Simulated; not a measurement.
Errors in the atomisation enthalpy at 298 K

10 molecules with two or more fluorines; the atomisation enthalpy at 298 K in kJ/mol, computed less measured. Shapes, held fixed at every level: PBE0-D4/def2-TZVP. Flexible molecules stand in one conformer, not always the lowest. Thermal terms are harmonic and unscaled (PBE0-D4/def2-TZVP); the spin-orbit lowering of the free atoms is taken from their spectra. Programs: an electronic-structure code. Measured values: Active Thermochemical Tables, NIST-JANAF tables.

Levels: A = r2SCAN-D4/def2-TZVPP; B = B2PLYP/def2-TZVPP; C = CCSD/STO-3G; D = CCSD/def2-TZVPP.

```json
{"molecule": "SF2 (sulfur difluoride)", "from tabulated heats": "732", "A": "-4", "B": "-26", "C": "-370", "D": "-89"}
{"molecule": "AlClF2 (SMILES [F][Al]([F])[Cl])", "from tabulated heats": "1609", "A": "+1", "B": "-29", "C": "-257", "D": "-75"}
{"molecule": "BClF2 (chlorodifluoroborane)", "from tabulated heats": "1736", "A": "+24", "B": "-11", "C": "-217", "D": "-80"}
{"molecule": "BHF2 (SMILES FBF)", "from tabulated heats": "1681", "A": "+10", "B": "-5", "C": "-138", "D": "-63"}
{"molecule": "BF3 (boron trifluoride)", "from tabulated heats": "1944", "A": "+10", "B": "-13", "C": "-338", "D": "-83"}
{"molecule": "SOF2 (thionyl fluoride)", "from tabulated heats": "1229", "A": "+64", "B": "+11", "C": "-1057", "D": "-96"}
{"molecule": "S2F2 (Difluorodisulfane)", "from tabulated heats": "1049", "A": "+13", "B": "-52", "C": "-523", "D": "-159"}
{"molecule": "NF3 (SMILES FN(F)F)", "from tabulated heats": "843", "A": "+30", "B": "-16", "C": "-304", "D": "-119"}
{"molecule": "CHF3 (trifluoromethane)", "from tabulated heats": "1869", "A": "+11", "B": "-22", "C": "-428", "D": "-94"}
{"molecule": "SiH2F2 (SMILES F[SiH2]F)", "from tabulated heats": "1836", "A": "-32", "B": "-41", "C": "-389", "D": "-85"}
```

Question: Sum up the errors.

Answer: 
| level | kind | mean error | mean absolute error | worst case |
| --- | --- | --- | --- | --- |
| r2SCAN-D4/def2-TZVPP | meta-GGA | +12.7 | 19.9 | SOF2 |
| B2PLYP/def2-TZVPP | double hybrid | -20.4 | 22.6 | S2F2 |
| CCSD/STO-3G | coupled cluster or CI | -402.1 | 402.1 | SOF2 |
| CCSD/def2-TZVPP | coupled cluster or CI | -94.3 | 94.3 | S2F2 |

On this set r2SCAN-D4/def2-TZVPP has the smallest mean absolute error and CCSD/STO-3G the largest. r2SCAN-D4/def2-TZVPP is too high in 8 of 10; B2PLYP/def2-TZVPP is too low in 9 of 10; CCSD/STO-3G is too low in 10 of 10; CCSD/def2-TZVPP is too low in 10 of 10. The heats of SF2, AlClF2, NF3 come from older tables and can be uncertain by 10 kJ/mol or more. The tabulated values of BClF2, BHF2, BF3, SOF2, S2F2, SiH2F2 are in doubt (older tables, estimates, or at odds with other calculations) and kept here. Over the 4 molecules whose values aren't doubted the mean absolute errors are A 11.5; B 23.2; C 339.8; D 94.2. The smallest two are near a tie. Rows in very small basis sets show the basis more than the method. Correlated wave functions converge slowly with the basis. CCSD also lacks the triples, which bind further. T1 is large for SOF2 (0.021), so single-reference values are less sure there. The set is small.

Timing: 92 timed runs behind this took 0.04 to 21 s of wall time each (median 0.8 s), on 1 to 4 threads of various Arm Neoverse and Intel Xeon processors (where recorded). Among them: r2SCAN-D4/def2-TZVPP single point (10 runs), 0.75 to 2.6 s each on 2 to 4 threads; PBE0-D4/def2-TZVP vibrational analysis (10 runs), 2.9 to 21 s each on 2 to 4 threads. Launch command of the longest: `dft run in.yaml --threads 4 --pin off --events-out ev --progress --plain --max-ram 10444MiB`. Each time covers all that its run computed. Some hosts were shared, so the times are rough. The program was a development build.
